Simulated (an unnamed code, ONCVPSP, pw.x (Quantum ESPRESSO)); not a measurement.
# From atom to crystal: ONCV potential for Mg

```json
{"Element": "Mg (Z = 12)", "Generator": "ONCVPSP 4.0.1.1 (patched build)", "Type": "optimised norm-conserving Vanderbilt (ONCV)", "Functional": "LDA (Perdew-Wang 92)", "Relativity": "scalar-relativistic", "Frozen core": "[Ne]", "Valence charge": "2", "Reference configuration": "3s2", "Partial waves": "3s: rc 1.85 bohr, ncon 4, nbas 7, qcut 2.8 1/bohr, 2 projectors, debl 3.4 Ha; p scattering state at 0.17 Ha: rc 1.65 bohr, ncon 3, nbas 7, qcut 5.4 1/bohr, 2 projectors, debl 1 Ha; d scattering state at 0.05 Ha: rc 1.65 bohr, ncon 4, nbas 8, qcut 6.1 1/bohr, 2 projectors, debl 2.5 Ha", "Local potential": "polynomial inside 1.35 bohr (lpopt 5, dvloc0 0 Ha)", "Core correction": "none"}
```

Atomic tests: cutoffs needed: 3.8 Ha and 12 Ha (the cutoffs (Ha) at which the residual kinetic energy of the hardest occupied pseudo-wave falls to 1 and 0.1 mHa per electron) The cutoffs count occupied waves only; projector 2 of the p channel, the hardest unoccupied one, needs 72 Ha at the loose tolerance.; ghost test: ghosts flagged at negative energy: p at -31.2 eV; GHOST(+) flagged for s at 110.2 eV; a true bound ghost makes a file unfit for plane-wave use; configuration tests: 1 of 4 tests not solved or not reliable.

Crystal test: fcc Mg in pw.x 7.5, no spin, 13³ k-points, Fermi–Dirac smearing 0.01 Ry, cutoffs 35/140 Ry. The reference is all-electron LAPW (unnamed code) with the same functional, mesh and smearing; V0 and B0 come from Birch–Murnaghan fits to the pressures at five volumes. Errors are pseudo minus all-electron; Δ is the rms difference of the E(V) curves that follow from these fits, minima aligned, over ±6 % about the mean V0. Mesh and smearing are coarse, so the numbers serve the comparison and aren't converged zero-temperature values; the lattice is a test structure that the element need not adopt.

All-electron: a0 = 4.436 Å (V0 = 21.83 Å³/atom), B0 = 38.5 GPa.

**Question.** How far does the potential miss the all-electron equation of state?

**Answer.** converged, but broken (pressure over 100 GPa off). The pressure does not cross zero within the volumes sampled, so no fit is given. The pseudo pressure rises with volume over the whole range, a mechanical instability. Note: ghosts flagged at negative energy: p at -31.2 eV; GHOST(+) flagged for s at 110.2 eV. A true bound ghost makes a file unfit for plane-wave use. Atomic configuration tests: 1 of 4 tests not solved or not reliable. A pressure error of this size marks a broken potential; the numbers have no physical meaning.

```json
{"V (Å³/atom)": "20.779", "P all-electron (GPa)": "2.10", "P pseudo (GPa)": "-198.95"}
{"V (Å³/atom)": "21.326", "P all-electron (GPa)": "0.94", "P pseudo (GPa)": "-191.11"}
{"V (Å³/atom)": "21.873", "P all-electron (GPa)": "-0.08", "P pseudo (GPa)": "-185.85"}
{"V (Å³/atom)": "22.420", "P all-electron (GPa)": "-0.97", "P pseudo (GPa)": "-182.21"}
{"V (Å³/atom)": "22.967", "P all-electron (GPa)": "-1.77", "P pseudo (GPa)": "-177.28"}
```

**Question.** At the middle volume, how do free energy and pressure move when the wave cutoff is lowered (ecutrho kept at four times it)?

**Answer.**

```
cutoff (Ry)  shift of F (meV/atom)  shift of P (GPa)
         16               +21668.6           +182.72
         21               +21618.2           +180.76
         28               +13743.6           -223.82
```

The run at the middle volume (84 k-points, 25 iterations) took about 22 s on one core of a shared host (Neoverse-N1, 64 threads, 124 GiB, load 59).
